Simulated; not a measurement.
InGaP2, ordered on the zincblende lattice (P-4m2) with 4 atoms a cell, relaxed with r2SCAN: 6 runs in a PAW code, each a calculation of independent-particle optics. It is tetragonal, P-4m2 (No. 115); a = 4.004 Å, c = 5.713 Å in the conventional setting, 22.90 Å³ an atom. Around Ga lie 4 P at 2.39 Å; around P lie 2 Ga at 2.39 Å and 2 In at 2.53 Å; around In lie 4 P at 2.53 Å. All values are calculated for a non-magnetic cell, which may be hypothetical.

```
CELL_PARAMETERS angstrom
4.00433 0.00000 0.00000
0.00000 4.00433 0.00000
0.00000 0.00000 5.71260
ATOMIC_POSITIONS crystal
Ga 0.00000 0.00000 0.00000
P 0.00000 0.50000 0.22865
In 0.50000 0.50000 0.50000
P 0.50000 0.00000 0.77135
```

On meshes this coarse, single peaks can be features of the mesh. No local fields, no excitons; the zone sum runs over the cells of the mesh, and ε∞ includes the bands left out of the spectrum. Up to four peaks are listed, those above 15 % of the tallest and inside the complete range; the four can differ from row to row. Rows marked drawn have settings drawn at random (some not listed).

```csv
functional,k mesh,broadening (eV),scissors (eV),range (eV),settings,direct gap on the mesh before scissors (eV),ε∞ xx,ε∞ yy,ε∞ zz,complete up to (eV),tallest peaks of mean ε₂ (eV)
PBE,6×6×4,0.1,0.00,0–12,chosen,0.92,11.43,11.43,11.48,12.0,2.55 4.20 5.55
PBE,6×6×4,0.1,0.85 (to HSE06),0–12,chosen,0.92,9.49,9.49,9.55,12.0,3.40 5.05 6.40
r2SCAN,4×4×4,0.03,0.00,0.5–10,drawn,1.36,9.80,9.80,9.90,10.0,4.50 5.90
LDA,4×4×2,0.03,0.00,2–20,drawn,0.70,12.54,12.54,12.51,20.0,2.80 4.00 5.40
PBEsol,4×4×2,0.05,0.00,2–20,drawn,0.83,12.00,12.00,12.01,20.0,3.05 4.10 4.30 5.45
```

**Question.** Estimate from these rows what the further settings give.
```tsv
functional	k mesh	broadening (eV)	scissors (eV)	range (eV)	settings
r2SCAN	6×6×4	0.1	0.00	0–12	chosen
```

**Answer.**
```
functional  k mesh  broadening (eV)  scissors (eV)  range (eV)  settings  direct gap on the mesh before scissors (eV)  ε∞ xx  ε∞ yy  ε∞ zz  complete up to (eV)  tallest peaks of mean ε₂ (eV)
    r2SCAN   6×6×4              0.1           0.00        0–12    chosen                                         1.36   9.78   9.78   9.87                 12.0                      4.55 5.90
```

Spin-orbit coupling is left out.

Run times: 6 timed runs behind this (inputs of 4 atoms) took 13 to 41 s of wall time each (median 24 s), on 4 threads of Arm Neoverse V1. Launch command: `dft run input.yaml --threads 4 --pin off --max-ram 3686MiB --backend cpu --events-out ev --progress --plain --runs-dir out`. The hosts were shared with other jobs. The program was a development build.
